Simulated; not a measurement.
## Relaxing nickel (diamond)

Level of theory: DFT, BLYP, plane waves (420 eV) with PAW, scalar-relativistic. The PAW files were generated under PBE, with cores re-solved for the functional.

k-point mesh 11×11×11, Fermi-Dirac smearing 0.05 eV, starting moments 0.80 ×2 μB. Cell and atoms relax.

Starting structure:

```
CELL_PARAMETERS angstrom
0.00000 2.45346 2.45346
2.45346 0.00000 2.45346
2.45346 2.45346 0.00000
ATOMIC_POSITIONS crystal
Ni 0.12500 0.12500 0.12500
Ni 0.87500 0.87500 0.87500
```

Task: The pressure at the start is 19.5 GPa. By how much does the volume change?

Result: From 14.77 to 17.47 Å³ per atom, 18.3 %. The final cell has a = 5.190 Å.

Task: How much energy does the relaxation gain?

Result: 139.9 meV per atom.

Path of the relaxation (the plane waves are chosen anew near the end, which can shift the energy a little):

| step | E − E(final) (meV/atom) | V (Å³/atom) | P (GPa) | max force (eV/Å) |
| --- | --- | --- | --- | --- |
| 0 | 139.86 | 14.769 | 19.51 | 0.000 |
| 1 | 33.42 | 16.055 | 7.95 | 0.000 |
| 2 | 4.57 | 17.077 | 1.54 | 0.000 |
| 3 | 3.28 | 17.381 | -0.04 | 0.000 |
| 4 | 0.12 | 17.381 | 0.41 | 0.000 |
| 5 | 0.02 | 17.461 | 0.05 | 0.000 |
| 6 | 0.03 | 17.473 | 0.00 | 0.000 |
| 7 | 0.00 | 17.473 | 0.00 | 0.000 |

Task: Which magnetic state does it end in?

Result: ferromagnetic, net 0.79 μB per atom; moments 0.83 ×2 μB.

Time and hardware: the BLYP relaxation behind this (2 atoms in its input) took 18 s (wall time) on 2 threads of Arm Neoverse V2. The host was shared with other jobs. The program was a development build.
